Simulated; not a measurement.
Relaxing niobium (beta-Sn type)

All numbers below come from DFT, PBEsol, plane waves (420 eV) with PAW, scalar-relativistic. (PAW data from PBE, frozen cores regenerated.)

k-point mesh 13×13×9, Fermi-Dirac smearing 0.1 eV, no spin polarisation. Cell and atoms relax.

Starting structure:

```cif
data_structure
_symmetry_space_group_name_H-M 'P 1'
_symmetry_Int_Tables_number 1
_cell_length_a 3.9195
_cell_length_b 3.9195
_cell_length_c 3.9195
_cell_angle_alpha 97.454
_cell_angle_beta 97.454
_cell_angle_gamma 137.779
_cell_volume 37.75
loop_
_atom_site_label
_atom_site_type_symbol
_atom_site_fract_x
_atom_site_fract_y
_atom_site_fract_z
_atom_site_occupancy
Nb1 Nb 0.00000 0.00000 0.00000 1
Nb2 Nb 0.75000 0.25000 0.50000 1
```

Problem. The pressure at the start is -3.1 GPa. By how much does the volume change?

Solution. From 18.87 to 17.85 Å³ per atom, -5.4 %. The final cell has a = 2.725 Å, b = 5.365 Å, c = 9.766 Å.

The cell has left the beta-Sn structure type; it ends in Fddd.

Problem. How much energy does the relaxation gain?

Solution. 470.1 meV per atom.

The k-point mesh keeps fewer symmetry operations than the starting structure has, so the cell can leave it.

Timing: the PBEsol relaxation behind this (2 atoms in its input) took 2.5 min of wall time on 2 threads (processor not recorded). The program was a development build.
